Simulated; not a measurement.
# Structure relaxation of CuO3

The calculation used DFT PBE, scalar-relativistic, plane waves, PAW. Cutoff 420 eV, Γ-centred k mesh, Gaussian smearing, collinear spin, first started from parallel moments.

CuO3 was placed on the BiF3 (D0_3) structure type (Fm-3m, No. 225), with Cu in place of Bi, O in place of F, at a guessed volume.

```
Cu O
1.0
     0.00000    2.72486    2.72486
     2.72486    0.00000    2.72486
     2.72486    2.72486    0.00000
Cu O
1 3
Direct
  0.00000 0.00000 0.00000
  0.50000 0.50000 0.50000
  0.25000 0.25000 0.25000
  0.75000 0.75000 0.75000
```

Steps on the 6×6×6 mesh (4 atoms). 6 of 6 steps are shown, and the free energy counts from the last. Trial steps that were taken back and renewals of the plane-wave basis can be among the rows.

| step | ΔF (meV/atom) | V (Å³/atom) | P (GPa) |
| --- | --- | --- | --- |
| 1 | 18.6 | 10.12 | -7.27 |
| 2 | 0.7 | 9.63 | -2.49 |
| 3 | -2.8 | 9.40 | -0.23 |
| 4 | 0.3 | 9.40 | -0.82 |
| 5 | -0.5 | 9.31 | 0.03 |
| 6 | 0.0 | 9.31 | -0.03 |

A final relaxation ran on a 16×16×16 mesh. The relaxed crystal, Fm-3m (No. 225):

```cif
data_structure
_symmetry_space_group_name_H-M 'Fm-3m'
_symmetry_Int_Tables_number 225
_cell_length_a 5.2993
_cell_length_b 5.2993
_cell_length_c 5.2993
_cell_angle_alpha 90.000
_cell_angle_beta 90.000
_cell_angle_gamma 90.000
_cell_volume 148.82
loop_
_atom_site_label
_atom_site_type_symbol
_atom_site_symmetry_multiplicity
_atom_site_Wyckoff_symbol
_atom_site_fract_x
_atom_site_fract_y
_atom_site_fract_z
_atom_site_occupancy
Cu1 Cu 4 a 0.00000 0.00000 0.00000 1
O1 O 4 b 0.50000 0.00000 0.00000 1
O2 O 8 c 0.25000 0.75000 0.75000 1
```

For CuO3, the volume per atom is 9.30 Å³ and the density is 4.98 g/cm³. The energy over the elements is 1.08 eV/atom. The gap on the 16×16×16 mesh is 0 eV (a metal), the net moment per atom is 1.18 μB and the largest site moment is 1.63 μB.

The zero of energy is the elements' standard structures at the same level (O₂ as a molecule); no fitted shifts are applied.

The final run used a 16×16×16 mesh on its 4-atom cell and 0.10 eV smearing. The k mesh leaves about 4 meV/atom of noise in metals.

Symmetry constrained the relaxation, so the result can be a saddle point.

Cost: 3 runs of about 2.6 core-minutes in all, on Intel Xeon Platinum 8259CL (Skylake/Cascade Lake) (shared hosts).